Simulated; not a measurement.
System: CsCl (CsCl type), 2 atoms in the cell.

```
Cs Cl
1.0
     4.20000    0.00000    0.00000
     0.00000    4.20000    0.00000
     0.00000    0.00000    4.20000
Cs Cl
1 1
Direct
  0.00000 0.00000 0.00000
  0.50000 0.50000 0.50000
```

Code and potentials: all-electron LAPW, inner shells by Dirac's equation. Settings: k-mesh 6×6×6 Γ-centred; Fermi–Dirac smearing of 0.02 eV; no spin polarisation; no spin–orbit coupling.

Plain PBE gives:

```json
{"Pressure": "0.07 GPa", "Gap on the mesh": "5.03 eV"}
```

Problem. What changes under r²SCAN?

Solution. The pressure decreases by 0.77 GPa to -0.70 GPa; the gap rises by 0.77 eV to 5.80 eV.

Spin–orbit coupling is left out; with heavy elements it can shift the gap and split levels by tenths of an eV. Semilocal functionals give gaps that mostly lie well below measured ones.
